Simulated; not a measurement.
Mg2Si in the antifluorite structure, relaxed with r2SCAN. Space group Fm-3m (No. 225), cubic; conventional cell a = 6.338 Å, 21.22 Å³ an atom. Around Si lie 8 Mg at 2.74 Å; around Mg lie 4 Si at 2.74 Å.

The axes x, y and z are those of this cell:
```
CELL_PARAMETERS angstrom
0.00000 3.16896 3.16896
3.16896 0.00000 3.16896
3.16896 3.16896 0.00000
ATOMIC_POSITIONS crystal
Si 0.00000 0.00000 0.00000
Mg 0.25000 0.25000 0.25000
Mg 0.75000 0.75000 0.75000
```

Unstrained: The r2SCAN gap is indirect, 0.445 eV (Γ to X), below the direct gap of 2.481 eV at X. With HSE06 the valence top lies at Γ and the conduction bottom at X, 0.562 eV higher; the smallest vertical gap, at Γ, is 2.538 eV. Meshes: r2SCAN 8×8×8, HSE06 6×6×6. Strains are changes of length per length, and xy shears are angles. After each strain the atoms were relaxed again with r2SCAN within the symmetry that the strain leaves, so tilts or polar shifts that break it weren't tested; points keep the names that they have in the unstrained zone. No spin polarisation and no zero-point or thermal motion.

(1) Apply uniaxial -3.09 % along z, other directions held. How far does the gap move, against the unstrained cell?

(2) Apply xy shear, engineering strain (angle) +4.55 %. How far does the gap move, against the unstrained cell?

(3) Estimate what uniaxial +3.22 % along x, other directions held does to the gap.

(4) Order the strained cells by their HSE06 gap, smallest first.
A. uniaxial -3.09 % along z, other directions held
B. xy shear, engineering strain (angle) +4.55 %
C. uniaxial +3.22 % along x, other directions held

Answers

(1) r2SCAN: the gap goes from 0.445 to 0.221 eV (-0.224 eV); with r2SCAN the top three valence levels at Γ, degenerate before, become 1+2 from the top over 141 meV. HSE06: the gap goes from 0.562 to 0.342 eV (-0.220 eV). The r2SCAN energy rises by 8.5 meV an atom.

(2) r2SCAN: the gap goes from 0.445 to 0.133 eV (-0.312 eV); so small a gap is at the limit of these settings; with r2SCAN the top three valence levels at Γ, degenerate before, become 1+1+1 from the top over 252 meV. HSE06: the gap goes from 0.562 to 0.252 eV (-0.310 eV). The r2SCAN energy rises by 6.9 meV an atom.

(3) r2SCAN: the gap goes from 0.445 to 0.382 eV (-0.063 eV); with r2SCAN the top three valence levels at Γ, degenerate before, become 2+1 from the top over 151 meV. HSE06: the gap goes from 0.562 to 0.499 eV (-0.063 eV). The r2SCAN energy rises by 8.4 meV an atom.

(4) B (0.25 eV), A (0.34 eV), C (0.50 eV).

The meshes of the hybrids are coarse, so their gaps aren't converged to the digits shown.

The splittings at Γ are without spin-orbit coupling, which regroups them where it is of like size or larger.

Wall times with 3 atoms in the input: r2SCAN single point (4 runs), 2.4 to 6.2 s each; HSE06 single point (4 runs), 34 to 83 s each. They ran on 2 to 4 threads of Intel Xeon Platinum 8375C (Ice Lake), where recorded. The times give a sense of scale, and aren't a controlled comparison. Some hosts were shared with other jobs. The program was a development build.
